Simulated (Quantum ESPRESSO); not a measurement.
Crystal: WO2.

```
W O
1.0
     1.51335    0.87373    4.57543
    -1.51335    0.87373    4.57543
     0.00000   -1.74747    4.57543
W O
1 2
Direct
  0.00000 0.00000 0.00000
  0.25200 0.25200 0.25200
  0.74800 0.74800 0.74800
```

The cell was built by a generator and needn't be a form met in nature.

Program: Quantum ESPRESSO 7.5. Alike in all runs: task single point; potentials or basis PseudoDojo 0.4.1 SR PBE standard; spin collinear, ferromagnetic start; W d U = 3 eV; cell as given; k mesh 7 × 7 × 7; cutoff (eV) 1143; smearing gaussian 0.05 eV.

Order these runs on this cell by their band gap on the k mesh, lowest first.
A. level PBEsol+U
B. level PW91+U
C. level RPBE+U

A (0.14 eV), B (0.31 eV), C (0.51 eV).

Caveats: spin-orbit coupling is left out, which moves the levels of the heavy elements; an odd mesh through Γ misses points on the zone boundary, where band edges often lie.

Wall-clock times with 3 atoms in the input: PBEsol+U single point, 2.8 min; RPBE+U single point, 3.1 min; PW91+U single point, 3.1 min. They ran on 2 MPI ranks of Arm Neoverse V1. The times give a sense of scale, and aren't a controlled comparison. The hosts were shared, so the times are rough.
